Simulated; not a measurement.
Bi started on a Si site next to Bi started on a Si site in 4H-SiC, 96 atoms, charge 0

Theory: DFT, PBEsol, PAW, plane waves.

Command:

```sh
dft run in.yaml --threads 8 --pin off --max-ram 118750MiB --runs-dir r --events-out ev --progress --plain --backend cuda --devices 0,
```

The input less its lattice and atoms (starting moments on atoms near the defect: 2 μB in all):

```yaml
crystal:
  symmetry: { detect: false }
kpoints:
  mp_grid: { grid: [1, 1, 1], shift: [0.25, 0.25, 0.25] }
hamiltonian:
  xc: pbesol
magnetization:
  spin_polarized: true
scf:
  occupations: { method: fermi_dirac, width: 0.01 }
relax:
  f_tol: 0.03
  max_steps: 80
  escape_saddle: false
  adjacent_minimum: "off"
output:
  forces: true
  eigenvalues: true
  populations: true
```

Start:

```xyz
96
Lattice="9.2342 0.0000 0.0000 0.0000 10.6627 0.0000 0.0000 0.0000 10.0759" Properties=species:S:1:pos:R:3 pbc="T T T"
Si    0.0004    0.0046    5.0564
Si    3.0960   10.6452    5.0257
Si    9.2059    5.3167    5.0036
Si    6.1130   10.6440    5.0577
Si    4.6093    2.6696    5.0162
Si    1.5455    8.0130    5.0492
Si    7.6864    2.6690    5.0574
Si    6.1675    5.3249    5.0103
Si    4.6991    7.9974    5.0565
Si    7.7017    7.9861    5.0069
Si    0.0245    1.7556    2.4768
Si    3.0513    1.7674    2.5315
Si    1.5678    4.4460    2.5018
Si    0.0022    7.0727    2.5357
Si    6.1137    1.7777    2.5333
Si    4.6328    4.4841    2.5322
Si    3.0398    7.0934    2.5253
Si    1.5640    9.7921    2.5332
Si    7.7016    4.4167    2.5283
Si    6.1825    7.0913    2.5289
Si    4.6245    9.8028    2.5255
Si    7.6990    9.7462    2.4935
Si    1.5779    0.8899    7.5372
Si    0.0211    3.5613    7.5494
Si    4.6719    0.8994    7.5716
Si    3.0866    3.5691    7.5441
Si    1.5192    6.2456    7.5673
Si    0.0456    8.9088    7.5602
Si    7.6884    0.8729    7.5242
Si    6.1372    3.5364    7.5557
Si    4.6306    6.2001    7.5403
Si    3.0862    8.8648    7.5368
Si    7.7311    6.2194    7.5303
Si    6.1285    8.9219    7.5492
Si    9.2055    0.0051    0.0433
Si    3.0976    0.0123    0.0176
Si    1.5704    2.6940   10.0495
Si    9.2299    5.3209   10.0604
Si    6.1441   10.6472   10.0719
Si    4.6221    2.6661   10.0737
Si    3.0515    5.3001   10.0595
Si    1.5137    8.0253    0.0030
Si    7.6915    2.6510    0.0084
Si    6.2088    5.3239    0.0058
Si    4.6172    7.9815   10.0694
Si    7.6940    7.9764    0.0011
Bi    1.5215    2.6460    5.0440
Bi    3.0864    5.3312    5.0316
C     0.0009   10.6520    1.8639
C     3.0563    0.0053    1.8573
C     1.5353    2.6643    1.8791
C     9.2078    5.3222    1.8843
C     6.1396   10.6402    1.8954
C     4.6544    2.6430    1.9045
C     3.0993    5.3743    1.8606
C     1.5399    7.9845    1.8557
C     7.7008    2.6551    1.8837
C     6.1756    5.3329    1.8974
C     4.6143    7.9784    1.8442
C     7.6909    8.0033    1.8547
C     9.2325    0.0180    6.9148
C     3.0457   10.6179    6.9142
C     1.5286    2.7009    6.9125
C     0.0095    5.3455    6.8989
C     6.1576   10.6594    6.9231
C     4.6069    2.6996    6.9279
C     3.0902    5.3062    6.8920
C     1.5433    8.0035    6.9296
C     7.6920    2.6893    6.9395
C     6.1783    5.3277    6.9301
C     4.6206    7.9889    6.9214
C     7.6812    7.9997    6.9177
C     9.2187    1.7924    4.4247
C     3.0826    1.7819    4.4224
C     1.5046    4.4488    4.4285
C     9.2234    7.0886    4.3967
C     6.1718    1.7599    4.3996
C     4.6224    4.4356    4.4494
C     3.0665    7.1243    4.4107
C     1.5726    9.7744    4.4131
C     7.7146    4.4619    4.3852
C     6.1415    7.1138    4.3584
C     4.6105    9.7368    4.4007
C     7.6625    9.7875    4.3987
C     1.5292    0.8682    9.4646
C     9.2332    3.5596    9.4206
C     4.6353    0.8950    9.4550
C     3.0933    3.5470    9.4349
C     1.5408    6.2155    9.4576
C     0.0632    8.8667    9.4878
C     7.6920    0.8977    9.4506
C     6.1800    3.5284    9.4272
C     4.6206    6.2401    9.4585
C     3.0725    8.8738    9.4583
C     7.6809    6.2377    9.4453
C     6.1389    8.9016    9.4686
```

Steps:

```json
{"step": "start", "energy less the first (eV)": "0.000", "largest force component (eV/Å)": "9.399"}
{"step": "1", "energy less the first (eV)": "-8.027", "largest force component (eV/Å)": "2.345"}
{"step": "2", "energy less the first (eV)": "-9.474", "largest force component (eV/Å)": "0.772"}
{"step": "3", "energy less the first (eV)": "-9.631", "largest force component (eV/Å)": "0.147"}
{"step": "4", "energy less the first (eV)": "-9.643", "largest force component (eV/Å)": "0.116"}
{"step": "5", "energy less the first (eV)": "-9.654", "largest force component (eV/Å)": "0.160"}
{"step": "6", "energy less the first (eV)": "-9.669", "largest force component (eV/Å)": "0.455"}
{"step": "7", "energy less the first (eV)": "-9.714", "largest force component (eV/Å)": "0.196"}
{"step": "8", "energy less the first (eV)": "-9.727", "largest force component (eV/Å)": "0.190"}
{"step": "9", "energy less the first (eV)": "-9.729", "largest force component (eV/Å)": "0.124"}
{"step": "10", "energy less the first (eV)": "-9.730", "largest force component (eV/Å)": "0.011"}
```

End:

```xyz
96
Lattice="9.2342 0.0000 0.0000 0.0000 10.6627 0.0000 0.0000 0.0000 10.0759" Properties=species:S:1:pos:R:3 pbc="T T T"
Si    9.1745   10.6256    5.0352
Si    3.1156   10.6018    5.0246
Si    9.2037    5.4038    5.0380
Si    6.1983   10.6545    5.0398
Si    4.7212    2.6014    5.0242
Si    1.5043    8.0947    5.0015
Si    7.6591    2.6850    5.0411
Si    6.2116    5.3072    5.0069
Si    4.6514    8.0648    4.9985
Si    7.6679    7.9771    5.0153
Si    9.1908    1.7507    2.4647
Si    3.1196    1.7480    2.4419
Si    1.5358    4.4803    2.4256
Si    9.2256    7.1206    2.4914
Si    6.1698    1.7664    2.5219
Si    4.6730    4.4023    2.4495
Si    3.0780    7.2085    2.4321
Si    1.5364    9.7728    2.5132
Si    7.7010    4.4424    2.5147
Si    6.1512    7.0980    2.4813
Si    4.6259    9.7641    2.5138
Si    7.6864    9.7595    2.5029
Si    1.5288    0.8242    7.6199
Si    9.1943    3.5729    7.6311
Si    4.6193    0.8680    7.5509
Si    3.1038    3.5247    7.7135
Si    1.5028    6.2254    7.6408
Si    9.2178    8.8689    7.5351
Si    7.6867    0.8829    7.5644
Si    6.1464    3.5467    7.5545
Si    4.6266    6.2192    7.6239
Si    3.0711    8.8665    7.5446
Si    7.6763    6.2125    7.5415
Si    6.1481    8.8752    7.5398
Si    9.2141   10.6381   10.0721
Si    3.0837   10.6291   10.0725
Si    1.5352    2.6346    0.0393
Si    9.2072    5.3468    0.0119
Si    6.1567   10.6522   10.0666
Si    4.6343    2.6218    0.0059
Si    3.0799    5.3365   10.0656
Si    1.5070    8.0098   10.0643
Si    7.6774    2.6673    0.0019
Si    6.1680    5.3305   10.0693
Si    4.6350    8.0035   10.0602
Si    7.6831    7.9886   10.0542
Bi    1.5516    2.6393    5.0588
Bi    3.2482    5.5032    5.0908
C     9.2212   10.6436    1.8695
C     3.0835   10.6340    1.8721
C     1.5326    2.6510    1.9308
C     9.2137    5.3472    1.8701
C     6.1610   10.6612    1.8777
C     4.6496    2.6266    1.8539
C     3.1060    5.3569    1.8955
C     1.4995    8.0230    1.8445
C     7.6822    2.6720    1.8747
C     6.1841    5.3291    1.8568
C     4.6510    8.0172    1.8387
C     7.6874    7.9943    1.8658
C     9.2200   10.6575    6.9212
C     3.0709   10.6535    6.9153
C     1.5288    2.6487    7.2016
C     9.2342    5.3255    6.9285
C     6.1603   10.6530    6.9204
C     4.6031    2.6528    6.9241
C     3.0407    5.2891    7.3316
C     1.5334    7.9809    6.9020
C     7.6985    2.6637    6.9281
C     6.1351    5.3162    6.9050
C     4.6036    7.9774    6.9021
C     7.6794    7.9815    6.9010
C     9.0324    1.6704    4.3335
C     3.2868    1.6555    4.3173
C     1.4268    4.6008    4.2698
C     9.2243    7.1498    4.3918
C     6.2125    1.7283    4.4170
C     4.9033    4.2382    4.2553
C     3.0629    7.5774    4.2022
C     1.5000    9.8652    4.4101
C     7.7458    4.4497    4.4116
C     6.1403    7.0792    4.3792
C     4.6850    9.8135    4.4045
C     7.6802    9.7256    4.3981
C     1.5313    0.8482    9.4900
C     9.2229    3.5585    9.5009
C     4.6158    0.8602    9.4338
C     3.0911    3.5062    9.5666
C     1.5024    6.2358    9.5082
C     9.2111    8.8799    9.4158
C     7.6919    0.8913    9.4499
C     6.1455    3.5488    9.4377
C     4.6421    6.2278    9.4917
C     3.0708    8.8627    9.4324
C     7.6857    6.2164    9.4208
C     6.1589    8.8864    9.4222
```

The run converged.

Time: 27 s of wall time on one NVIDIA GB300 with 8 processor threads, on a host shared with other runs; peak host memory 2 GiB.

Question: How much energy did the relaxation gain, and which atom moved most?

Answer: 9.73 eV in 10 steps, from a start with small random displacements; atom 79 (C) moved 0.50 Å, the median atom 0.05 Å (drift of the whole cell removed).

The moment started at 2 μB and ended at 0.0 μB; no other spin state is shown. The program warned that the state may not be the lowest. The one k point has no symmetry partners, which can distort the end along one axis.
